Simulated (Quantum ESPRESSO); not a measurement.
# RbSnAu (P4/mmm) in Quantum ESPRESSO: reference runs

How does RbSnAu come out in PBE? The cell is run as given.

All numbers are computed with Quantum ESPRESSO 7.5; they aren't measurements. Logs are shortened: lines on timing, memory, paths and dates and some standing lists are left out, and cuts for length are marked.

## Step 1: Starting point

It takes space group P4/mmm (No. 123, tetragonal). The conventional cell has a = 4.315 Å, b = 4.315 Å, c = 4.506 Å, α = 90.00°, β = 90.00°, γ = 90.00°. Rb (site symmetry 4/mmm) is surrounded by 4 Au at 3.05 Å. Sn (site symmetry 4/mmm) is surrounded by 2 Au at 2.25 Å. Around Au (site symmetry 4/mmm) lie 2 Sn at 2.25 Å.

The cell was built by a generator and needn't be a form met in nature.

## Step 2: Single point, PBE

The input, pw.in:

```
&CONTROL
  calculation = 'scf'
  prefix = 'pwscf'
  outdir = './tmp'
  pseudo_dir = './pseudo'
  tprnfor = .true.
  tstress = .true.
  disk_io = 'nowf'
/
&SYSTEM
  ibrav = 0
  nat = 3
  ntyp = 3
  ecutwfc = 60
  ecutrho = 480
  nbnd = 30
  occupations = 'smearing'
  smearing = 'fd'
  degauss = 0.00367493
/
&ELECTRONS
  conv_thr = 6d-10
  electron_maxstep = 120
  mixing_beta = 0.5
/
ATOMIC_SPECIES
Rb    85.4678 Rb_ONCV_PBE-1.0.oncvpsp.upf
Sn   118.7100 Sn_pbe_v1.uspp.F.UPF
Au   196.9666 Au_ONCV_PBE-1.0.oncvpsp.upf
CELL_PARAMETERS angstrom
   4.3146605300    0.0000000000    0.0000000000
   0.0000000000    4.3146605300    0.0000000000
   0.0000000000    0.0000000000    4.5057699700
ATOMIC_POSITIONS crystal
Rb     0.0000000000    0.0000000000    0.0000000000
Sn     0.5000000000    0.5000000000    0.5000000000
Au     0.5000000000    0.5000000000    0.0000000000
K_POINTS automatic
6 6 6 0 0 0
```

Potentials or basis: SSSP 1.3 efficiency PBE.

The run is started by

```console
$ OMP_NUM_THREADS=1 pw.x -in pw.in > pw.out
```

pw.out:

```text
This program is part of the open-source Quantum ESPRESSO suite
     for quantum simulation of materials; please cite
[... 9 lines left out ...]
     --------------------
     sticks:   dense  smooth     PW     G-vecs:    dense   smooth      PW
     Sum        2545    1273    373               100499    35529    5683

     Using Slab Decomposition

     bravais-lattice index     =            0
     lattice parameter (alat)  =       8.1535  a.u.
     unit-cell volume          =     566.0553 (a.u.)^3
     number of atoms/cell      =            3
     number of atomic types    =            3
     number of electrons       =        42.00
     number of Kohn-Sham states=           30
     kinetic-energy cutoff     =      60.0000  Ry
     charge density cutoff     =     480.0000  Ry
     scf convergence threshold =      6.0E-10
     mixing beta               =       0.5000
     number of iterations used =            8  plain     mixing
     Exchange-correlation= PBE
                           (   1   4   3   4   0   0   0)

     celldm(1)=   8.153527  celldm(2)=   0.000000  celldm(3)=   0.000000
     celldm(4)=   0.000000  celldm(5)=   0.000000  celldm(6)=   0.000000

     crystal axes: (cart. coord. in units of alat)
               a(1) = (   1.000000   0.000000   0.000000 )
               a(2) = (   0.000000   1.000000   0.000000 )
               a(3) = (   0.000000   0.000000   1.044293 )

     reciprocal axes: (cart. coord. in units 2 pi/alat)
               b(1) = (  1.000000  0.000000  0.000000 )
               b(2) = (  0.000000  1.000000  0.000000 )
               b(3) = (  0.000000  0.000000  0.957586 )

     PseudoPot. # 1 for Rb read from file:
     Rb_ONCV_PBE-1.0.oncvpsp.upf
     Pseudo is Norm-conserving, Zval =  9.0
     Generated using ONCVPSP code by D. R. Hamann
     Using radial grid of 2308 points,  6 beta functions with:
                l(1) =   0
                l(2) =   0
                l(3) =   1
                l(4) =   1
                l(5) =   2
                l(6) =   2

     PseudoPot. # 2 for Sn read from file:
     Sn_pbe_v1.uspp.F.UPF
     Pseudo is Ultrasoft + core correction, Zval = 14.0
     Generated by new atomic code, or converted to UPF format
     Using radial grid of  891 points,  6 beta functions with:
                l(1) =   0
                l(2) =   0
                l(3) =   1
                l(4) =   1
                l(5) =   2
                l(6) =   2
     Q(r) pseudized with  6 coefficients,  rinner =    1.200   1.200   1.200
                                                       1.200   1.200

     PseudoPot. # 3 for Au read from file:
     Au_ONCV_PBE-1.0.oncvpsp.upf
     Pseudo is Norm-conserving, Zval = 19.0
     Generated using ONCVPSP code by D. R. Hamann
     Using radial grid of 1278 points,  8 beta functions with:
                l(1) =   0
                l(2) =   0
                l(3) =   1
                l(4) =   1
                l(5) =   2
                l(6) =   2
                l(7) =   3
                l(8) =   3

     atomic species   valence    mass     pseudopotential
     Rb                9.00    85.46780     Rb( 1.00)
     Sn               14.00   118.71000     Sn( 1.00)
     Au               19.00   196.96660     Au( 1.00)

     16 Sym. Ops., with inversion, found

   Cartesian axes

     site n.     atom                  positions (alat units)
         1        Rb     tau(   1) = (   0.0000000   0.0000000   0.0000000  )
         2        Sn     tau(   2) = (   0.5000000   0.5000000   0.5221465  )
         3        Au     tau(   3) = (   0.5000000   0.5000000   0.0000000  )

     number of k points=    40  Fermi-Dirac smearing, width (Ry)=  0.0037
                       cart. coord. in units 2pi/alat
        k(    1) = (   0.0000000   0.0000000   0.0000000), wk =   0.0092593
        k(    2) = (   0.0000000   0.0000000   0.1595976), wk =   0.0185185
        k(    3) = (   0.0000000   0.0000000   0.3191952), wk =   0.0185185
        k(    4) = (   0.0000000   0.0000000  -0.4787928), wk =   0.0092593
        k(    5) = (   0.0000000   0.1666667   0.0000000), wk =   0.0370370
        k(    6) = (   0.0000000   0.1666667   0.1595976), wk =   0.0740741
[... 32 lines left out ...]
        k(   39) = (  -0.5000000  -0.5000000   0.3191952), wk =   0.0185185
        k(   40) = (  -0.5000000  -0.5000000  -0.4787928), wk =   0.0092593

     Dense  grid:   100499 G-vectors     FFT dimensions: (  60,  60,  60)

     Smooth grid:    35529 G-vectors     FFT dimensions: (  45,  45,  45)

     Initial potential from superposition of free atoms

     starting charge      40.9751, renormalised to      42.0000
     Starting wfcs are   24 randomized atomic wfcs +    6 random wfcs

     Self-consistent Calculation

     iteration #  1     ecut=    60.00 Ry     beta= 0.50
     Davidson diagonalization with overlap
     ethr =  1.00E-02,  avg # of iterations =  6.7

     total energy              =    -486.51687252 Ry
     estimated scf accuracy    <       0.48548542 Ry

     iteration #  2     ecut=    60.00 Ry     beta= 0.50
     Davidson diagonalization with overlap
     ethr =  1.16E-03,  avg # of iterations =  2.5
[... 50 lines left out ...]
     total energy              =    -486.66190002 Ry
     estimated scf accuracy    <          6.2E-10 Ry

     iteration # 10     ecut=    60.00 Ry     beta= 0.50
     Davidson diagonalization with overlap
     ethr =  1.47E-12,  avg # of iterations =  2.5

     End of self-consistent calculation

          k = 0.0000 0.0000 0.0000 (  4489 PWs)   bands (ev):

   -96.4185 -48.2250 -47.6406 -47.6406 -16.7183 -11.6866 -11.2271 -11.2271
   -11.1461 -11.1454  -0.9214  -0.9214  -0.8759   0.3778   4.9829   4.9829
     5.0948   5.1173   5.2928   9.7566  10.9118  10.9118  11.3443  13.9645
    15.1210  17.6470  17.6470  18.6591  19.2479  19.2479

          k = 0.0000 0.0000 0.1596 (  4441 PWs)   bands (ev):

   -96.4185 -48.2280 -47.6406 -47.6406 -16.7164 -11.6017 -11.2159 -11.2159
   -11.1459 -11.1451  -0.9748  -0.9142  -0.9142   0.6766   4.7899   4.7899
     5.0084   5.1209   5.2913   7.7464  11.3137  11.3137  12.9332  14.1005
    16.0651  16.9740  16.9740  17.8345  18.7448  19.4888
[... 85 lines left out ...]
          k = 0.0000-0.5000 0.3192 (  4442 PWs)   bands (ev):

   -96.4184 -48.2340 -47.6411 -47.6407 -16.6923 -11.4257 -11.1959 -11.1927
   -11.1477 -11.1368  -1.4622  -1.0157  -1.0114   1.7096   4.3464   4.4843
     4.6280   5.5364   5.8777   7.3473   9.1273  11.9944  12.0795  15.0333
    15.0912  15.6244  17.0690  17.9059  18.2678  19.8280

          k = 0.0000-0.5000-0.4788 (  4448 PWs)   bands (ev):

   -96.4184 -48.2369 -47.6411 -47.6407 -16.6905 -11.3365 -11.1840 -11.1812
   -11.1474 -11.1365  -1.4232  -1.0647  -1.0123   2.7557   3.0446   4.1931
     4.3346   5.5344   5.8758   7.1834  10.3511  10.7767  13.4097  13.6343
    14.8211  15.3428  18.0204  18.6089  18.8498  19.6152

          k = 0.1667 0.1667 0.0000 (  4450 PWs)   bands (ev):

   -96.4185 -48.2250 -47.6407 -47.6407 -16.7087 -11.6857 -11.2281 -11.2280
   -11.1469 -11.1418  -1.2123  -1.0021  -0.8601   0.6529   4.9551   4.9985
     5.2671   5.3014   5.7625   9.5597   9.7513  10.0740  12.0992  15.1297
    15.2680  16.8569  17.0349  17.8437  18.0114  19.0063
[... 64 lines left out ...]
          k = 0.1667-0.5000 0.3192 (  4452 PWs)   bands (ev):

   -96.4184 -48.2339 -47.6411 -47.6408 -16.6902 -11.4251 -11.1961 -11.1937
   -11.1485 -11.1347  -1.3933  -1.0561  -0.9885   1.7381   4.3096   4.3722
     4.7416   5.5760   5.7285   7.1259   9.3643  11.4041  12.3185  14.1418
    14.9986  16.8456  17.8054  18.4716  18.4790  19.6775

          k = 0.1667-0.5000-0.4788 (  4444 PWs)   bands (ev):

   -96.4184 -48.2369 -47.6411 -47.6408 -16.6884 -11.3358 -11.1843 -11.1823
   -11.1483 -11.1344  -1.3593  -1.0483  -1.0401   2.7562   3.1458   4.1491
     4.2863   5.5742   5.7292   6.9302  10.3500  11.2963  12.1537  13.3838
    15.1201  16.6028  18.1836  18.7829  19.2054  19.9394

          k = 0.3333 0.3333 0.0000 (  4450 PWs)   bands (ev):

   -96.4185 -48.2250 -47.6408 -47.6408 -16.6942 -11.6840 -11.2298 -11.2297
   -11.1495 -11.1332  -1.3306  -1.1464  -0.8224   0.8900   4.8991   4.9415
     5.3980   5.5992   6.1062   8.5610   9.1360  10.0266  13.3053  13.7124
    15.9753  16.0968  16.1680  16.7754  18.9215  19.7974
[... 36 lines left out ...]
          k = 0.3333-0.5000 0.3192 (  4450 PWs)   bands (ev):

   -96.4184 -48.2339 -47.6411 -47.6410 -16.6860 -11.4239 -11.1965 -11.1957
   -11.1501 -11.1304  -1.2471  -1.1319  -0.9458   1.7936   4.2356   4.2480
     4.8538   5.4841   5.6583   6.7470   9.7599  10.3673  13.1235  13.7924
    14.3040  18.2221  18.4606  18.9567  19.4588  19.4603

          k = 0.3333-0.5000-0.4788 (  4448 PWs)   bands (ev):

   -96.4184 -48.2369 -47.6411 -47.6410 -16.6842 -11.3345 -11.1850 -11.1844
   -11.1502 -11.1302  -1.2252  -1.1194  -0.9898   2.7560   3.4003   4.0594
     4.1466   5.4849   5.6565   6.4573  10.3452  10.8262  12.4563  13.2600
    14.8278  18.4499  18.4826  19.1940  19.3293  20.6162

          k =-0.5000-0.5000 0.0000 (  4444 PWs)   bands (ev):

   -96.4185 -48.2250 -47.6409 -47.6409 -16.6893 -11.6831 -11.2306 -11.2306
   -11.1505 -11.1288  -1.2112  -1.2112  -0.8004   0.8897   4.8710   4.8710
     5.3797   5.7076   5.7605   8.8133   8.8133  10.3497  12.6480  13.7009
    15.8492  15.8492  16.6267  16.6267  19.2179  19.8141

          k =-0.5000-0.5000 0.1596 (  4444 PWs)   bands (ev):

   -96.4185 -48.2280 -47.6410 -47.6410 -16.6875 -11.5979 -11.2193 -11.2193
   -11.1507 -11.1286  -1.1975  -1.1975  -0.8423   1.1149   4.6201   4.6201
     5.3800   5.6403   5.7054   8.4603   9.1895   9.1895  13.0311  14.7652
    14.7652  15.9716  17.7463  17.7463  19.2557  19.8780

          k =-0.5000-0.5000 0.3192 (  4440 PWs)   bands (ev):

   -96.4184 -48.2339 -47.6411 -47.6411 -16.6839 -11.4234 -11.1968 -11.1968
   -11.1510 -11.1282  -1.1691  -1.1691  -0.9240   1.8200   4.1982   4.1982
     4.8841   5.3802   5.7011   6.5947   9.9313   9.9313  13.6623  13.6623
    14.0066  18.8172  18.8172  19.3101  19.3342  19.3484

          k =-0.5000-0.5000-0.4788 (  4416 PWs)   bands (ev):

   -96.4184 -48.2369 -47.6411 -47.6411 -16.6821 -11.3339 -11.1854 -11.1854
   -11.1511 -11.1280  -1.1544  -1.1544  -0.9640   2.7551   3.5956   4.0137
     4.0137   5.3802   5.6990   6.2338  10.3414  10.3414  13.1727  13.1727
    14.7297  18.3778  19.1980  19.1980  19.3752  20.1115

     the Fermi energy is    10.2958 ev

!    total energy              =    -486.66190002 Ry
     estimated scf accuracy    <          3.3E-11 Ry
     smearing contrib. (-TS)   =      -0.00108111 Ry
     internal energy E=F+TS    =    -486.66081890 Ry

     The total energy is F=E-TS. E is the sum of the following terms:
     one-electron contribution =    -287.25057168 Ry
     hartree contribution      =     158.64184678 Ry
     xc contribution           =     -80.79044039 Ry
     ewald contribution        =    -277.26165361 Ry

     convergence has been achieved in  10 iterations

     Forces acting on atoms (cartesian axes, Ry/au):

     atom    1 type  1   force =     0.00000000    0.00000000    0.00000000
     atom    2 type  2   force =     0.00000000    0.00000000    0.00000000
     atom    3 type  3   force =     0.00000000    0.00000000    0.00000000

     Total force =     0.000000     Total SCF correction =     0.000000

     Computing stress (Cartesian axis) and pressure

          total   stress  (Ry/bohr**3)                   (kbar)     P=      281.49
   0.00071552   0.00000000   0.00000000          105.26        0.00        0.00
   0.00000000   0.00071552   0.00000000            0.00      105.26        0.00
   0.00000000   0.00000000   0.00430961            0.00        0.00      633.97

=------------------------------------------------------------------------------=
   JOB DONE.
=------------------------------------------------------------------------------=
```

Run time: 2.2 min. Hardware: 1 thread of Intel Xeon Platinum 8259CL at 2.50GHz (Skylake/Cascade Lake), shared host; peak memory 0.49 GiB.

Results:

```yaml
Free_energy: -6621.3725 eV
Pressure: 28.1 GPa
Band_gap_on_the_k_mesh: none (metal or under the smearing width)
```

Stress tensor (GPa, compression positive):
```
10.53  0.00  0.00
 0.00 10.53  0.00
 0.00  0.00 63.40
```

Caveat: the pressure on the cell as given is tens of GPa. Spin-orbit coupling is left out, which matters for the levels of Au.
